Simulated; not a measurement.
# Relaxing MgTe2

Method: DFT PBE, scalar-relativistic, plane waves, PAW. Cutoff 420 eV, Γ-centred k mesh, Gaussian smearing, no spin polarisation in the final step.

The start puts MgTe2 on the fluorite structure type (Fm-3m, No. 225), with Mg in place of Ca, Te in place of F, at a guessed volume.

```xyz
3
Lattice="0.0000 3.5012 3.5012 3.5012 0.0000 3.5012 3.5012 3.5012 0.0000" Properties=species:S:1:pos:R:3 pbc="T T T"
Mg    0.0000    0.0000    0.0000
Te    1.7506    1.7506    1.7506
Te    5.2518    5.2518    5.2518
```

Steps on the 12×12×12 mesh (3 atoms). 4 of 5 steps are shown, and the free energy counts from the last. Trial steps that were taken back and renewals of the plane-wave basis can be among the rows.

```json
{"step": "1", "ΔF (meV/atom)": "13.2", "V (Å³/atom)": "28.61", "P (GPa)": "2.70"}
{"step": "2", "ΔF (meV/atom)": "1.2", "V (Å³/atom)": "30.75", "P (GPa)": "-0.64"}
{"step": "3", "ΔF (meV/atom)": "0.2", "V (Å³/atom)": "30.32", "P (GPa)": "-0.06"}
{"step": "5", "ΔF (meV/atom)": "0.0", "V (Å³/atom)": "30.27", "P (GPa)": "0.00"}
```

A final relaxation ran on a 12×12×12 mesh. The relaxed crystal, Fm-3m (No. 225):

```cif
data_structure
_symmetry_space_group_name_H-M 'Fm-3m'
_symmetry_Int_Tables_number 225
_cell_length_a 7.1350
_cell_length_b 7.1350
_cell_length_c 7.1350
_cell_angle_alpha 90.000
_cell_angle_beta 90.000
_cell_angle_gamma 90.000
_cell_volume 363.24
loop_
_atom_site_label
_atom_site_type_symbol
_atom_site_symmetry_multiplicity
_atom_site_Wyckoff_symbol
_atom_site_fract_x
_atom_site_fract_y
_atom_site_fract_z
_atom_site_occupancy
Mg1 Mg 4 a 0.00000 0.00000 0.00000 1
Te1 Te 8 c 0.25000 0.75000 0.75000 1
```

For MgTe2, the volume per atom is 30.27 Å³ and the density is 5.11 g/cm³. The energy over the elements is -0.25 eV/atom. The gap on the 12×12×12 mesh is 0 eV (a metal).

Formation energies are uncorrected and refer to the elements' standard structures at the same level.

The final run used a 12×12×12 mesh on its 3-atom cell and 0.10 eV smearing. The k mesh leaves about 4 meV/atom of noise in metals. Spin–orbit coupling is left out.

Symmetry constrained the relaxation, so the result can be a saddle point.

Cost: 2 runs of about 0.22 core-minutes in all, on AMD EPYC 9B45 (Zen 5) (shared hosts).